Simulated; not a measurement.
Input, command and steps of a relaxation.

```yaml
crystal:
  lattice:
    - [6.38577572, 0.0, 0.0]
    - [0.0, 6.38577572, 0.0]
    - [0.0, 0.0, 6.38577572]
  atoms:
    - { symbol: Cu, position: [0.9975297074, 0.9974930122, 0.5023934804] }
    - { symbol: Cu, position: [0.4996330743, 0.497144974, 0.0005886106] }
    - { symbol: Cu, position: [0.7462133921, 0.2505733835, 0.2496019962] }
    - { symbol: Cu, position: [0.748414273, 0.7445837483, 0.2459676291] }
    - { symbol: Ga, position: [0.001437893, 0.0017750721, 0.9989155475] }
    - { symbol: Ga, position: [0.0009916325, 0.4996943435, 0.0019306277] }
    - { symbol: Ga, position: [0.2459403422, 0.7509185168, 0.248482968] }
    - { symbol: Ga, position: [0.2490800758, 0.7506223111, 0.7510119133] }
    - { symbol: W, position: [0.004724119, 0.4985041898, 0.4981355182] }
    - { symbol: W, position: [0.5021248877, 0.5049499662, 0.4984542135] }
    - { symbol: W, position: [0.7466165827, 0.2473886414, 0.747962275] }
    - { symbol: W, position: [0.752855371, 0.7560852013, 0.7541506341] }
    - { symbol: Au, position: [0.4970338087, 0.003829542, 0.9992650066] }
    - { symbol: Au, position: [0.2462026542, 0.2515338915, 0.2439664912] }
    - { symbol: Au, position: [0.5019412751, 0.9938131914, 0.4999617533] }
    - { symbol: Au, position: [0.2481998528, 0.251078002, 0.7466052704] }
  symmetry: { detect: false }
basis:
  ecutwfc: 420
kpoints:
  mp_grid: { grid: [2, 2, 2], shift: [0.5, 0.5, 0.5] }
hamiltonian:
  xc: pbe
scf:
  occupations: { method: gaussian, width: 0.1 }
  lower_state_search: "off"
output:
  forces: true
  stress: true
  eigenvalues: true
relax:
  adjacent_minimum: "off"
  f_tol: 0.04
  max_steps: 50
  cell: { stress_tol: 0.3 }
```

```bash
dft run input.yaml --threads 4 --pin off --max-ram 9216MiB --backend cpu --events-out ev --progress --plain --runs-dir out
```

All numbers below come from DFT PBE, scalar-relativistic, plane waves, PAW.

Of 10 frames 10 are shown, positions in Å and forces in eV/Å; the SCF threshold varies from step to step. Steps run on the plane waves of an earlier cell, with a Pulay correction in the pressure. The basis is chosen afresh for the last frame, the zero of the energies, and can be on the way; energy and pressure step there, also at an unchanged geometry.

```xyz
16
Lattice="6.3858 0.0000 0.0000 0.0000 6.3858 0.0000 0.0000 0.0000 6.3858" Properties=species:S:1:pos:R:3:forces:R:3 pbc="T T T" step=1 free_energy_over_end_meV_per_atom=138.79 pressure_GPa=-6.42
Cu    6.3700    6.3698    3.2082   -0.2700   -0.0750   -0.3860
Cu    3.1905    3.1747    0.0038    0.3820    0.2620    0.0760
Cu    4.7652    1.6001    1.5939    0.1840    0.4440    0.0890
Cu    4.7792    4.7547    1.5707    0.1480   -0.1750   -0.2080
Ga    0.0092    0.0113    6.3789   -0.4890    0.2340    0.2900
Ga    0.0063    3.1909    0.0123   -1.0800   -0.3120    0.3790
Ga    1.5705    4.7952    1.5868    0.1840    0.0620    0.1940
Ga    1.5906    4.7933    4.7958    0.3110   -0.2210   -0.2110
W     0.0302    3.1833    3.1810   -1.5190    0.8230    1.0780
W     3.2065    3.2245    3.1830    1.1850    0.3650    1.4590
W     4.7677    1.5798    4.7763    0.5770    1.5830   -1.1640
W     4.8076    4.8282    4.8158    0.8310   -1.8040   -1.6040
Au    3.1739    0.0245    6.3811    0.2800   -0.8360    0.5660
Au    1.5722    1.6062    1.5579   -0.4410   -0.1570   -0.0930
Au    3.2053    6.3463    3.1926    0.2090   -0.2560   -0.6720
Au    1.5849    1.6033    4.7677   -0.4910    0.0600    0.2070
16
Lattice="6.2339 -0.0189 -0.0040 -0.0189 6.2579 -0.0068 -0.0040 -0.0068 6.3236" Properties=species:S:1:pos:R:3:forces:R:3 pbc="T T T" step=2 free_energy_over_end_meV_per_atom=67.80 pressure_GPa=4.14
Cu    6.1797    6.2152    3.1273   -0.0960   -0.0550   -0.5550
Cu    3.1332    3.1202    0.0005    0.1270    0.1730    0.2020
Cu    4.6536    1.5907    1.5899    0.0920    0.2650   -0.1210
Cu    4.6618    4.6319    1.5351    0.3060   -0.1070   -0.3840
Ga   -0.0479    0.0144    6.3271   -0.4990    0.0820    0.3640
Ga   -0.0822    3.1042    0.0388   -0.5340   -0.1020    0.7090
Ga    1.5270    4.6830    1.5863    0.1360   -0.0850   -0.1290
Ga    1.5529    4.6747    4.7361    0.2120    0.1500    0.2380
W    -0.0888    3.1838    3.2221    0.9480   -0.0480   -1.0950
W     3.2005    3.1734    3.2558   -0.6970   -0.1090   -0.4400
W     4.6877    1.6400    4.6381    0.0110   -0.6710    0.3160
W     4.7447    4.5784    4.6378   -0.1090    0.9830    0.9020
Au    3.1382   -0.0575    6.3428    0.3660   -0.4320    0.1510
Au    1.4943    1.5694    1.5475   -0.2500    0.1940   -0.0940
Au    3.1315    6.1912    3.1008    0.0500    0.0960   -0.3970
Au    1.4994    1.5637    4.7400   -0.0630   -0.3340    0.3310
16
Lattice="6.1929 -0.0491 -0.0082 -0.0491 6.2792 -0.0046 -0.0082 -0.0046 6.5150" Properties=species:S:1:pos:R:3:forces:R:3 pbc="T T T" step=3 free_energy_over_end_meV_per_atom=36.09 pressure_GPa=-1.85
Cu    6.1073    6.2058    3.1213   -0.0960    0.0160   -0.2990
Cu    3.1337    3.1238   -0.0197    0.1140    0.0240   -0.0760
Cu    4.5943    1.6418    1.6642   -0.0140    0.2910    0.1390
Cu    4.6278    4.5729    1.5885    0.2290   -0.2370    0.0000
Ga   -0.1578    0.0287    6.6046   -0.2330    0.1320    0.1810
Ga   -0.1818    3.1049    0.0850   -0.4020   -0.0110    0.1700
Ga    1.5152    4.6686    1.5853    0.1810   -0.0380   -0.0350
Ga    1.5379    4.7317    4.9272    0.0710    0.0490    0.0360
W    -0.0243    3.2219    3.2859    0.1320   -0.1150    0.3910
W     3.1166    3.1779    3.3813   -0.0670   -0.3440    0.1970
W     4.6709    1.6036    4.7355   -0.2920    0.1020   -0.1740
W     4.7230    4.6177    4.7756   -0.0480   -0.0070   -0.2990
Au    3.1958   -0.1318    6.5899   -0.0200    0.0330   -0.1230
Au    1.4480    1.5952    1.5393    0.1590    0.0520   -0.0730
Au    3.0846    6.1977    3.1075    0.0330    0.2150    0.1030
Au    1.4325    1.4939    4.9732    0.2520   -0.1610   -0.1380
16
Lattice="6.0054 -0.0800 -0.0239 -0.0800 6.1349 0.0027 -0.0239 0.0027 6.7951" Properties=species:S:1:pos:R:3:forces:R:3 pbc="T T T" step=4 free_energy_over_end_meV_per_atom=15.22 pressure_GPa=-0.04
Cu    5.9060    6.0600    3.0977   -0.0530    0.0330   -0.0060
Cu    3.0718    3.0522   -0.1021    0.0290   -0.0330   -0.3340
Cu    4.4020    1.6881    1.7925   -0.0090    0.2190    0.3190
Cu    4.4806    4.3569    1.7070    0.1170   -0.1480    0.4690
Ga   -0.2891    0.0580    7.0062    0.3120    0.1010   -0.0660
Ga   -0.3115    3.0318    0.1001   -0.0080    0.0660   -0.3920
Ga    1.4877    4.4912    1.5921   -0.0130   -0.1670    0.1500
Ga    1.4706    4.7098    5.2161   -0.0810   -0.1940   -0.2220
W     0.0572    3.1438    3.4882   -0.2660   -0.1240    0.3450
W     2.9210    3.0800    3.6044    0.3310   -0.3770   -0.2090
W     4.5117    1.5027    4.8815   -0.3610    0.1570    0.0930
W     4.5827    4.5510    4.9035   -0.1210   -0.0320    0.0580
Au    3.1516   -0.1887    6.9212   -0.2780    0.1870   -0.1890
Au    1.4028    1.6228    1.5053    0.2320    0.1520   -0.0340
Au    2.9215    6.0574    3.1632    0.0230    0.0510    0.1830
Au    1.3738    1.3247    5.2525    0.1460    0.1070   -0.1630
16
Lattice="6.0101 -0.0933 -0.0307 -0.0933 6.0353 0.0024 -0.0307 0.0024 6.9002" Properties=species:S:1:pos:R:3:forces:R:3 pbc="T T T" step=5 free_energy_over_end_meV_per_atom=6.13 pressure_GPa=0.12
Cu    5.8849    5.9767    3.1057    0.0430    0.0630    0.0770
Cu    3.0736    3.0059   -0.1715    0.0230   -0.0020   -0.2110
Cu    4.4048    1.6860    1.8412    0.0410    0.0740    0.0700
Cu    4.4954    4.2647    1.7837    0.0410    0.0060    0.2660
Ga   -0.2550    0.0730    7.1305   -0.0060   -0.0400   -0.0680
Ga   -0.3589    3.0063    0.0612    0.1350    0.0040   -0.2410
Ga    1.4747    4.3494    1.6420    0.0490    0.1300    0.0870
Ga    1.4578    4.6074    5.2644    0.0320   -0.0390   -0.0490
W     0.0395    3.0636    3.5991   -0.3410   -0.1260    0.0020
W     2.9228    2.9861    3.6552    0.1820   -0.0660   -0.1140
W     4.4762    1.4346    4.9773   -0.0600    0.0300    0.1360
W     4.5596    4.5004    4.9626    0.0350   -0.0320    0.1040
Au    3.1326   -0.1950    7.0402   -0.1000   -0.0210   -0.0140
Au    1.4265    1.6521    1.5073    0.0580    0.0180    0.0150
Au    2.8956    5.9623    3.2071   -0.0720   -0.0560   -0.0770
Au    1.3830    1.2760    5.3133   -0.0580    0.0580    0.0190
16
Lattice="5.9194 -0.0821 -0.0112 -0.0821 6.0531 -0.0348 -0.0112 -0.0348 6.9943" Properties=species:S:1:pos:R:3:forces:R:3 pbc="T T T" step=6 free_energy_over_end_meV_per_atom=4.21 pressure_GPa=-0.14
Cu    5.8298    6.0884    3.1546   -0.0480    0.0450    0.0460
Cu    3.0657    3.0711   -0.2492   -0.0970   -0.0020   -0.0500
Cu    4.3543    1.7182    1.7340    0.0350    0.0300   -0.1580
Cu    4.5213    4.2822    1.8657    0.0510    0.0210    0.0760
Ga   -0.2373    0.0220    7.2516    0.0060   -0.1250   -0.0180
Ga   -0.2708    3.0765   -0.0699    0.0360   -0.0700   -0.0320
Ga    1.3689    4.3791    1.8074    0.0110   -0.1430   -0.1060
Ga    1.4706    4.6077    5.1771    0.1020   -0.0220    0.0190
W    -0.0504    2.9061    3.6836    0.4650    0.2140    0.0350
W     2.9588    2.9205    3.6865   -0.3030   -0.0090    0.0470
W     4.3631    1.3241    5.1628   -0.0280    0.2380   -0.2580
W     4.5142    4.5367    4.9964   -0.2850   -0.2010    0.2600
Au    3.0239   -0.3322    7.2011   -0.0720   -0.1420    0.0080
Au    1.4526    1.7216    1.4846   -0.0910    0.0450    0.2580
Au    2.8768    5.9962    3.1855    0.0780    0.0600   -0.0140
Au    1.3823    1.2552    5.4376    0.1430    0.0620   -0.1160
16
Lattice="5.9640 -0.0837 -0.0151 -0.0837 6.0689 -0.0260 -0.0151 -0.0260 6.9224" Properties=species:S:1:pos:R:3:forces:R:3 pbc="T T T" step=7 free_energy_over_end_meV_per_atom=0.85 pressure_GPa=-0.14
Cu    5.8589    6.0802    3.1566   -0.0090    0.0320    0.0030
Cu    3.0522    3.0521   -0.2255    0.0250    0.0280    0.0160
Cu    4.3984    1.7260    1.7368    0.0180   -0.0040   -0.0800
Cu    4.5473    4.3094    1.8429    0.0490   -0.0420   -0.0130
Ga   -0.2384    0.0177    7.1485   -0.0210    0.0110    0.0120
Ga   -0.2711    3.0553   -0.0461   -0.0420   -0.0450   -0.0310
Ga    1.4100    4.3871    1.7413   -0.0260   -0.0360   -0.0060
Ga    1.4869    4.6175    5.1664    0.0070    0.0520   -0.0170
W    -0.0182    2.9788    3.6387    0.0570    0.0100    0.0510
W     2.9527    2.9505    3.6351   -0.0080    0.0310    0.0800
W     4.4057    1.3798    5.0689   -0.0020    0.0660    0.0000
W     4.5180    4.5222    4.9784   -0.0290    0.0170   -0.0180
Au    3.0477   -0.3003    7.1076    0.0120   -0.0520    0.0440
Au    1.4382    1.6946    1.5136   -0.0940   -0.0140   -0.0220
Au    2.9067    6.0112    3.1675    0.0280    0.0060   -0.0420
Au    1.3974    1.2763    5.3479    0.0340   -0.0620    0.0230
16
Lattice="5.9160 -0.0869 -0.0120 -0.0869 6.0509 -0.0250 -0.0120 -0.0250 6.9929" Properties=species:S:1:pos:R:3:forces:R:3 pbc="T T T" step=8 free_energy_over_end_meV_per_atom=0.27 pressure_GPa=0.13
Cu    5.7854    6.0849    3.2117    0.0670   -0.0260    0.0450
Cu    3.0161    3.0496   -0.2132    0.0080   -0.0350    0.0460
Cu    4.3767    1.7395    1.7226   -0.0030   -0.0190   -0.0070
Cu    4.5578    4.2892    1.8765   -0.0010   -0.0250   -0.0300
Ga   -0.2409    0.0056    7.2016   -0.0020   -0.0100    0.0030
Ga   -0.2642    3.0491   -0.0826   -0.0020    0.0030   -0.0300
Ga    1.3850    4.3541    1.7785   -0.0370    0.0130    0.0030
Ga    1.5077    4.6220    5.2047   -0.0590    0.0020   -0.0480
W    -0.0109    2.9669    3.7079   -0.0660   -0.0030   -0.0940
W     2.9303    2.9335    3.6655    0.0110    0.0550    0.0050
W     4.3511    1.3732    5.1343    0.0050    0.0020    0.0510
W     4.4641    4.5173    5.0297    0.0680    0.0080    0.0650
Au    3.0148   -0.3190    7.2112    0.0120   -0.0050   -0.0010
Au    1.3787    1.6732    1.5385    0.0060    0.0470   -0.0110
Au    2.9039    6.0054    3.1710   -0.0210   -0.0220    0.0100
Au    1.3999    1.2562    5.4135    0.0150    0.0110   -0.0090
16
Lattice="5.9223 -0.0867 -0.0137 -0.0867 6.0667 -0.0259 -0.0137 -0.0259 6.9720" Properties=species:S:1:pos:R:3:forces:R:3 pbc="T T T" step=9 free_energy_over_end_meV_per_atom=-0.05 pressure_GPa=-0.06
Cu    5.8066    6.0958    3.2114    0.0030   -0.0060   -0.0010
Cu    3.0244    3.0557   -0.2041   -0.0060    0.0060    0.0080
Cu    4.3783    1.7353    1.7086   -0.0030   -0.0030    0.0060
Cu    4.5630    4.2961    1.8593   -0.0120    0.0090   -0.0140
Ga   -0.2414    0.0086    7.1832    0.0000   -0.0010    0.0010
Ga   -0.2599    3.0556   -0.0847    0.0090   -0.0120   -0.0160
Ga    1.3730    4.3726    1.7767    0.0010    0.0020   -0.0130
Ga    1.4949    4.6381    5.1729   -0.0060    0.0020    0.0080
W    -0.0232    2.9691    3.6889    0.0160    0.0020    0.0100
W     2.9360    2.9482    3.6543    0.0180   -0.0070    0.0090
W     4.3529    1.3776    5.1220    0.0050   -0.0060   -0.0030
W     4.4722    4.5276    5.0195   -0.0220    0.0140    0.0100
Au    3.0114   -0.3275    7.1861   -0.0090   -0.0060    0.0050
Au    1.3847    1.6850    1.5341    0.0060    0.0050    0.0040
Au    2.9087    6.0168    3.1621    0.0050   -0.0020   -0.0120
Au    1.4066    1.2667    5.3950   -0.0040    0.0030   -0.0010
16
Lattice="5.9223 -0.0867 -0.0137 -0.0867 6.0667 -0.0259 -0.0137 -0.0259 6.9720" Properties=species:S:1:pos:R:3:forces:R:3 pbc="T T T" step=10 free_energy_over_end_meV_per_atom=0.00 pressure_GPa=-0.02
Cu    5.8066    6.0958    3.2114    0.0020   -0.0060   -0.0010
Cu    3.0244    3.0557   -0.2041   -0.0050    0.0050    0.0080
Cu    4.3783    1.7353    1.7086   -0.0030   -0.0030    0.0060
Cu    4.5630    4.2961    1.8593   -0.0110    0.0090   -0.0150
Ga   -0.2414    0.0086    7.1832    0.0000   -0.0010    0.0010
Ga   -0.2599    3.0556   -0.0847    0.0090   -0.0120   -0.0160
Ga    1.3730    4.3726    1.7767    0.0010    0.0020   -0.0130
Ga    1.4949    4.6381    5.1729   -0.0060    0.0020    0.0070
W    -0.0232    2.9691    3.6889    0.0160    0.0020    0.0100
W     2.9360    2.9482    3.6543    0.0180   -0.0070    0.0090
W     4.3529    1.3776    5.1220    0.0050   -0.0060   -0.0030
W     4.4722    4.5276    5.0195   -0.0220    0.0140    0.0100
Au    3.0114   -0.3275    7.1861   -0.0090   -0.0060    0.0060
Au    1.3847    1.6850    1.5341    0.0050    0.0050    0.0030
Au    2.9087    6.0168    3.1621    0.0060   -0.0020   -0.0120
Au    1.4066    1.2667    5.3950   -0.0040    0.0030    0.0000
```

The run took 110 s on 4 threads of Arm Neoverse V1, on a shared host, peak memory 1.1 GiB.

The k mesh is coarse. Spin–orbit coupling is left out, which can shift energies with elements as heavy as these.